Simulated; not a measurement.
**Charge transition levels of a Si vacancy in β-Si3N4 (first site at 0.232, 0.406, 0.417 in fractions of the cell)**

Supercell of 41 atoms (a = 7.625 Å, b = 7.625 Å, c = 8.731 Å, α = 90.00°, β = 90.00°, γ = 120.00°), the single k point (¼, ¼, ¼) without its symmetry partners, the program with PAW and plane waves, without spin–orbit coupling. Each charge state was relaxed with PBEsol; other functionals are single points on PBEsol atoms; where several starts ran, each row takes the lowest. The valence top and gap of the host come from its small cell on a dense mesh, with the band extrema sought between the mesh points, lined up by the mean potential. Energies hold the monopole and alignment terms (assumed dielectric constant 8) and put the Fermi level at the host's valence top.

PBEsol (host gap 4.19 eV):

```csv
charge,energy less that of q = +1 (eV),moment (μB),nearest atoms to the placed atom or the middle of the vacant sites (Å)
+1*,0.000,5.0,"N 1.81, N 1.82, N 1.86, N 1.91"
−1*,-0.504,3.0,"N 1.82, N 1.82, N 1.83, N 1.84"
−3,2.143,1.0,"N 1.77, N 1.87, N 1.89, N 1.94"
−4,4.854,0 (no spin),"N 1.80, N 1.87, N 1.90, N 1.90"
```

**Question.** Where do the PBEsol transition levels lie? A level (q/q′) is [E(q′) − E(q)]/(q − q′).

**Answer.** Among the charges computed, from the valence top: (+1/−1) at -0.25 eV (with a starred state), below the gap, across charges that are missing here (it is a level only if those are never the lowest); (−1/−3) at 1.32 eV (with a starred state), across charges that are missing here (it is a level only if those are never the lowest); (−3/−4) at 2.71 eV.

HSE06 (host gap 5.76 eV):

```
charge  energy less that of q = +1 (eV)         moment (μB)  nearest atoms to the placed atom or the middle of the vacant sites (Å)
    +1                            0.000                 5.0                                          N 1.81, N 1.82, N 1.86, N 1.91
    −1                            1.226  1.0 (absolute 3.1)                                          N 1.81, N 1.83, N 1.84, N 1.84
    −4                            8.809         0 (no spin)                                          N 1.80, N 1.87, N 1.90, N 1.90
```

**Question.** Where do the HSE06 transition levels lie? A level (q/q′) is [E(q′) − E(q)]/(q − q′).

**Answer.** Among the charges computed, from the valence top: (+1/−1) at 0.61 eV, across charges that are missing here (it is a level only if those are never the lowest); (−1/−4) at 2.53 eV, across charges that are missing here (it is a level only if those are never the lowest).

* the charge sits partly or wholly in a band of the host, so this cell can't place a level with this state, and a match or miss with it says little.

A level within a few tenths of an eV of an edge may be shallow, or near the edge only because that functional's gap is too small. A cell of this size at one k point can't place a shallow carrier.

Semilocal functionals tend to spread a hole or an electron that a hybrid traps, and a hybrid on PBEsol atoms lacks the distortion that traps it.

The alignment term reaches 1.72 eV here, and the levels are uncertain by a good part of that.

By PBEsol the host's top filled band at this k point lies 0.42 eV below the valence top and its lowest empty band 0.52 eV above the conduction edge. A charge in those bands shifts the levels by as much, and the point-charge term doesn't apply to it.

A level outside the gap means that one of its two charge states isn't stable for a Fermi level in the gap, in this cell.

Removing Si leaves four N atoms with dangling, mainly N 2p orbitals, which take up to four electrons beyond the neutral state. This makes the vacancy a deep multiple acceptor: in PBEsol the last electron enters at 2.71 eV, in the upper half of the gap, and in HSE06 the -4 state becomes the lowest of those computed above 2.53 eV. The rise from the HSE06 (+1/−1) level to (−1/−4) fits the growing Coulomb repulsion among electrons held on the same few N atoms.

The +1 state has one hole more than there are dangling orbitals, so the fifth probably occupies a N 2p lone pair of the kind that forms the valence top. In HSE06, the −1 state's total moment of 1.0 against an absolute 3.1 suggests three holes with one spin opposed, rather than a single unpaired electron. The energy of that coupling relative to parallel spins doesn't follow from these data, nor does the vacancy's abundance, which also depends on the chemical potentials of Si and N.

Wall time of the runs, where recorded: PBEsol single point (4 runs, 2 to 42 atoms), 2.1 to 6.9 s each on 7 to 8 threads, plus one NVIDIA GB300 GPU for one of the runs; PBEsol relaxation (4 runs, 41 atoms), 11 to 39 s each on 7 threads; HSE06 single point (6 runs, 2 to 42 atoms), 33 s to 2.1 min each on 2 to 7 threads. They ran on 2 to 8 threads of Arm Neoverse V2 (where recorded), plus one NVIDIA GB300 GPU for one of the runs. Launch command of the longest: `dft run in.yaml --threads 7 --pin off --max-ram 13300MiB --runs-dir r --events-out ev --progress --plain`. The times give a sense of scale, and aren't a controlled comparison. Some machines were shared, and the program was a development build.
